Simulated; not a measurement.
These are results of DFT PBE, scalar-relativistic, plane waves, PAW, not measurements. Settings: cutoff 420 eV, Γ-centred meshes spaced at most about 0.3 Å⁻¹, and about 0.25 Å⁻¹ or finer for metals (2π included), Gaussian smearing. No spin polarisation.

Temperature and zero-point effects are left out.

Question: Order these relaxed structures of SiC4 by energy, lowest first, with the energy over the lowest of them.
1. Space group P-1 (No. 2), triclinic, a = 4.088 Å, b = 4.330 Å, c = 7.339 Å, α = 97.1°, β = 93.5°, γ = 116.4°. Si has 4 C at 1.89–1.92 Å and 1 C at 2.32 Å; around C on its first site lie 1 C at 1.35 Å, 1 C at 1.47 Å and 1 Si at 1.89 Å; C on its second site has 1 C at 1.36 Å, 1 C at 1.45 Å and 1 Si at 1.92 Å; around C on its third site lie 2 C at 1.39–1.45 Å and 1 Si at 1.90 Å; 1 more site not described.
2. Space group I4/mmm (No. 139), tetragonal, a = 4.135 Å, c = 7.544 Å. Si is surrounded by 4 C at 1.89 Å; around C lie 2 C at 1.46 Å and 1 Si at 1.89 Å.
3. Space group P-3m1 (No. 164), trigonal, a = 2.470 Å, c = 26.655 Å. Around Si lie 6 Si at 2.47 Å; C on its first site has 3 C at 1.43 Å; around C on its second site lie 3 C at 1.43 Å; C on its third site is surrounded by 3 C at 1.43 Å; 1 more site not described.

Answer: 3 (0 meV/atom), 1 (394 meV/atom), 2 (964 meV/atom). Counting C atoms around Si (those within 1.25 times the shortest such distance or 1.15 times the sum of covalent radii; a plus sign parts nearer from farther groups; the shortest distance is added where it is long for a bond): cell 3 has Si 26 from 4.5 Å; cell 1 has Si 4+1; cell 2 has Si 4. Cell 3 holds Si–Si nets (shortest 2.47 Å) and C–C nets (shortest 1.43 Å); cell 1 holds C–C chains (shortest 1.35 Å); cell 2 holds C–C units of three or more atoms (shortest 1.46 Å). Origin: cell 1, invented, then shaken at random and relaxed again; cell 2 and cell 3, invented. Even the lowest of the cells shown lies +0.19 eV/atom against the elements.

Weakly bound directions are ill-defined at this level, which has no dispersion term (P-3m1, I4/mmm), and this can change margins and order among such cells. Cells relaxed within their symmetry can be saddle points. Some structure types and database cells were kept out of the candidates from the start, so a known form may be missing.
